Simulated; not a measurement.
# Phonon dispersion of Al₃Cu₂

Method: DFT PBE, scalar-relativistic, plane waves, PAW. Cutoff 420 eV, 12×12×6 k-points (Γ-centred), Gaussian smearing of 0.10 eV. No spin polarisation. Phonons by linear response, acoustic sum rule imposed.

The cell, relaxed at this level:
```xyz
5
Lattice="4.1422 0.0000 0.0000 -2.0711 3.5873 0.0000 0.0000 0.0000 5.0390" Properties=species:S:1:pos:R:3 pbc="T T T"
Al    0.0000    0.0000    0.0000
Al    0.0000    2.3915    3.2683
Al    2.0711    1.1958    1.7707
Cu    0.0000    2.3915    0.8052
Cu    2.0711    1.1958    4.2339
```

The cell was found from a proposed guess, not taken from experiment. In a metal, frequencies and elastic constants depend on the k mesh and the smearing, soft modes and shear constants most. The q mesh is coarse, so values between its points are rough.

Force constants from linear response on a 2×2×1 q mesh.

(1) Is the structure dynamically stable on the q mesh?

(2) Give the frequencies (cm⁻¹) at the zone-boundary points of high symmetry (interpolated where a point lies off the q mesh).

## Answers

(1) Yes, on this mesh: no mode is imaginary.

(2)
```
point                  q                                                  frequencies
    M  0.500 0.000 0.000  100 104 107 109 125 172 178 196 214 246 246 308 324 328 351
    K  0.333 0.333 0.000    94 94 115 133 156 156 159 210 210 221 278 311 311 343 343
    A  0.000 0.000 0.500     29 29 85 107 107 132 164 193 193 258 258 307 307 311 346
    L  0.500 0.000 0.500    86 92 126 126 127 170 172 174 206 252 265 319 323 332 336
    H  0.333 0.333 0.500  107 107 118 133 135 135 169 207 218 218 282 319 319 336 336
```

The PBE phonon run behind this took 4.4 min of wall time on 3 threads of AMD EPYC 7R43 (Zen 3), with a peak memory of 1.6 GiB. Command: `dft run input.yaml --threads 3 --pin off --max-ram 7680MiB --backend cpu --events-out ev --progress --plain --runs-dir out`. The host was shared, and the program was a development build.
